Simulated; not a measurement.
## Structure relaxation of Bi2Ir

Method: DFT PBE, scalar-relativistic, plane waves, PAW. Cutoff 420 eV, Γ-centred k mesh, Gaussian smearing, no spin polarisation in the final step.

Bi2Ir was placed on the sites of a reported Li2Pt cell (P6/mmm, No. 191), with Ir in place of Pt, Bi in place of Li, at a guessed volume.

```
CELL_PARAMETERS angstrom
5.16038 0.00000 0.00000
-2.58019 4.46902 0.00000
0.00000 0.00000 3.28041
ATOMIC_POSITIONS crystal
Bi 0.33333 0.66667 0.50000
Bi 0.66667 0.33333 0.50000
Ir 0.00000 0.00000 0.00000
```

Cell and atoms relax at zero pressure; the relaxation can't lower the symmetry of the start.

Energies over the elements count from the elements' standard structures at the same level, with no empirical corrections.

Which crystal results?

It keeps P6/mmm (No. 191). Conventional cell: a = 5.196 Å, c = 3.162 Å. Bi has 5 Bi at 3.00–3.16 Å and 6 Ir at 3.39 Å; Ir has 2 Ir at 3.16 Å and 12 Bi at 3.39 Å.

```cif
data_structure
_symmetry_space_group_name_H-M 'P6/mmm'
_symmetry_Int_Tables_number 191
_cell_length_a 5.1964
_cell_length_b 5.1964
_cell_length_c 3.1624
_cell_angle_alpha 90.000
_cell_angle_beta 90.000
_cell_angle_gamma 120.000
_cell_volume 73.95
loop_
_atom_site_label
_atom_site_type_symbol
_atom_site_symmetry_multiplicity
_atom_site_Wyckoff_symbol
_atom_site_fract_x
_atom_site_fract_y
_atom_site_fract_z
_atom_site_occupancy
Bi1 Bi 2 d 0.33333 0.66667 0.50000 1
Ir1 Ir 1 a 0.00000 0.00000 0.00000 1
```

What are its volume, energy, density and gap?

The volume per atom is 24.65 Å³, the density is 13.70 g/cm³ and the energy over the elements is 0.93 eV/atom. The gap on the 12×12×14 mesh is 0 eV (a metal).

The final run used a 12×12×14 mesh on its 3-atom cell and 0.10 eV smearing. For metals, differences of a few meV/atom aren't resolved. Spin–orbit coupling is left out. Symmetry constrained the relaxation, so the result can be a saddle point. The steps took of the order of 40 core-seconds in all.

Cost: 2 runs of about 0.7 core-minutes in all, on Intel Xeon 6975P-C (Granite Rapids) (shared hosts).